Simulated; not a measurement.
These are results of DFT PBE, scalar-relativistic, plane waves, PAW, not measurements. Each cell gets a short relaxation within its symmetry: 420 eV, a coarse mesh through Γ, smearing of 0.15 eV, at most 16 steps to 0.08 eV/Å and 0.8 GPa. No spin polarisation. Energies are free energies per atom, good to about 0.1 eV/atom between metallic cells, end volumes are rough, and groups of ends are read at 0.1 Å.

Two unrelaxed guesses for Mg₂CdS₃:

A.

```xyz
6
Lattice="5.7966 0.0000 0.0000 -2.8983 5.0200 0.0000 0.0000 0.0000 4.4791" Properties=species:S:1:pos:R:3 pbc="T T T"
Mg    0.0000    3.3467    0.0000
Mg    2.8983    1.6733    0.0000
Cd    0.0000    0.0000    0.0000
S     2.8983    0.0000    2.2396
S     1.4492    2.5100    2.2396
S    -1.4492    2.5100    2.2396
```

B.

```xyz
6
Lattice="6.3426 0.0000 0.0000 -3.1713 5.4929 0.0000 0.0000 0.0000 3.6606" Properties=species:S:1:pos:R:3 pbc="T T T"
Mg    0.0000    3.6619    1.8303
Mg    3.1713    1.8310    1.8303
Cd    0.0000    0.0000    1.8303
S     1.5857    2.7464    0.0000
S     3.1713    0.0000    0.0000
S    -1.5857    2.7464    0.0000
```

Problem. Compare their energies before and after the relaxation.

Solution. As given, B is lower by 0.25 eV/atom. Relaxed, both fall into the same structure. A goes from P6/mmm at 21.7 Å³/atom to P6/mmm at 22.3 Å³/atom and gains 0.50 eV/atom. B goes from P6/mmm at 21.3 Å³/atom to P6/mmm at 22.5 Å³/atom and gains 0.24 eV/atom. The closest pair in A goes from Mg–S at 2.80 Å to Mg–S at 2.56 Å. The closest pair in B goes from Mg–S at 2.59 Å to Mg–S at 2.58 Å. At the end, in A: Mg is surrounded by 6 S at 2.56 Å and 2 Mg at 2.73 Å; Cd has 2 Cd at 2.73 Å; S is surrounded by 4 Mg at 2.56 Å and 2 S at 2.73 Å. The lowest end among all the guesses of this search lies 0.49 eV/atom under the better of the two.

Of two of the runs behind this (PBE cell relaxation; inputs of 6 atoms), the shorter took 11 s of wall time and the longer 17 s, on one thread of Intel Xeon 6975P-C (Granite Rapids). Launch command: `dft run input.yaml --threads 1 --pin off --max-ram 2560MiB --backend cpu --events-out ev --progress --plain --runs-dir out`. The hosts were shared, so the times are rough. The program was a development build.
